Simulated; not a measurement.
LaRuO$_{3}$: relaxation

The command:

```bash
dft run input.yaml --threads 2 --pin off --max-ram 4096MiB --backend cpu --events-out ev --progress --plain --runs-dir out
```

Input:

```yaml
crystal:
  lattice:
    - [4.08346383, 0.0, 0.0]
    - [0.0, 4.08346383, 0.0]
    - [0.0, 0.0, 4.08346383]
  atoms:
    - { symbol: Ru, position: [0.0, 0.0, 0.0], spin: 5.0 }
    - { symbol: O, position: [0.5, 0.0, 0.0] }
    - { symbol: O, position: [0.0, 0.5, 0.0] }
    - { symbol: O, position: [0.0, 0.0, 0.5] }
    - { symbol: La, position: [0.5, 0.5, 0.5] }
kpoints:
  mp_grid: { grid: [6, 6, 6], shift: [0, 0, 0] }
magnetization:
  spin_polarized: true
scf:
  occupations: { method: fermi_dirac }
  lower_state_search: "off"
hamiltonian:
  pseudopotentials: { kind: paw }
  xc: r2scan
basis:
  ecutwfc: 500
  fft_grid_basis: typed
relax:
  max_steps: 80
  cell: { p_target: 0.0 }
output:
  forces: true
  stress: true
  eigenvalues: true
  bader: true
  populations: true
  elf: true
  write_potential: true
  volumetric_format: npy
  dos:
    e_range: [-12, 8]
    de: 0.05
    projected: { site_lists: { La: [La], O: [O], Ru: [Ru] } }
  write_density: true
checkpoint:
  read: saved_state
```

Origin of the cell: a known structure type with other elements, at an estimated volume, so it need not be a known compound.

The smearing width isn't typed, so it takes its default of 0.1 eV.

The saved state is a converged single point of the same cell, with its larger moments on Ru1 up.

Steps («new basis» is an SCF on plane waves selected anew at the same cell):

```csv
step,ΔF (meV/atom),max force component (eV/Å),P (GPa),volume (Å³),SCF iterations,step was
1,0.0,0.000,-15.21,68.09,17,accepted
2,-58.9,0.000,4.88,60.70,10,accepted
3,-62.7,0.000,-0.81,62.34,9,accepted
4,-62.9,0.000,-0.03,62.10,6,accepted
5,-62.1,0.000,-0.01,62.10,8,new basis
```

Step 1, with forces in eV/Å:

```xyz
5
Lattice="4.083 0.000 0.000 0.000 4.083 0.000 0.000 0.000 4.083" Properties=species:S:1:pos:R:3:forces:R:3 pbc="T T T" step=1
Ru    0.000    0.000    0.000    0.000    0.000    0.000
O     2.042    0.000    0.000    0.000    0.000    0.000
O     0.000    2.042    0.000    0.000    0.000    0.000
O     0.000    0.000    2.042    0.000    0.000    0.000
La    2.042    2.042    2.042    0.000    0.000    0.000
```

Step 2, with forces in eV/Å:

```xyz
5
Lattice="3.930 0.000 0.000 0.000 3.930 0.000 0.000 0.000 3.930" Properties=species:S:1:pos:R:3:forces:R:3 pbc="T T T" step=2
Ru    0.000    0.000    0.000    0.000    0.000    0.000
O     1.965    0.000    0.000    0.000    0.000    0.000
O     0.000    1.965    0.000    0.000    0.000    0.000
O     0.000    0.000    1.965    0.000    0.000    0.000
La    1.965    1.965    1.965    0.000    0.000    0.000
```

Step 3, with forces in eV/Å:

```xyz
5
Lattice="3.965 0.000 0.000 0.000 3.965 0.000 0.000 0.000 3.965" Properties=species:S:1:pos:R:3:forces:R:3 pbc="T T T" step=3
Ru    0.000    0.000    0.000    0.000    0.000    0.000
O     1.983    0.000    0.000    0.000    0.000    0.000
O     0.000    1.983    0.000    0.000    0.000    0.000
O     0.000    0.000    1.983    0.000    0.000    0.000
La    1.983    1.983    1.983    0.000    0.000    0.000
```

Step 5, with forces in eV/Å:

```xyz
5
Lattice="3.960 0.000 0.000 0.000 3.960 0.000 0.000 0.000 3.960" Properties=species:S:1:pos:R:3:forces:R:3 pbc="T T T" step=5
Ru    0.000    0.000    0.000    0.000    0.000    0.000
O     1.980    0.000    0.000    0.000    0.000    0.000
O     0.000    1.980    0.000    0.000    0.000    0.000
O     0.000    0.000    1.980    0.000    0.000    0.000
La    1.980    1.980    1.980    0.000    0.000    0.000
```

```
Free energy lowered by                                                                 : 62.1 meV/atom
Volume change                                                                          : -8.80 %
Final pressure                                                                         : -0.01 GPa
Relaxation steps listed                                                                : 5
Formation energy (elements under the same functional, gases as molecules, uncorrected) : -2.231 eV/atom
Site moments at the end (small spheres, which read low)                                : Ru1 +0.6 μB
Total moment                                                                           : 0.92 μB
```

Caveats: no spin-orbit coupling, though heavy elements are present; the magnetic state was chosen at the start cell and may not be the lowest after relaxing; the relaxation held the start's symmetry, so the end may be a saddle point.

It ran for 57 s on 2 threads of Intel(R) Xeon(R) Platinum 8375C CPU @ 2.90GHz (Ice Lake) (shared host), peak memory 0.63 GiB, from a saved density.
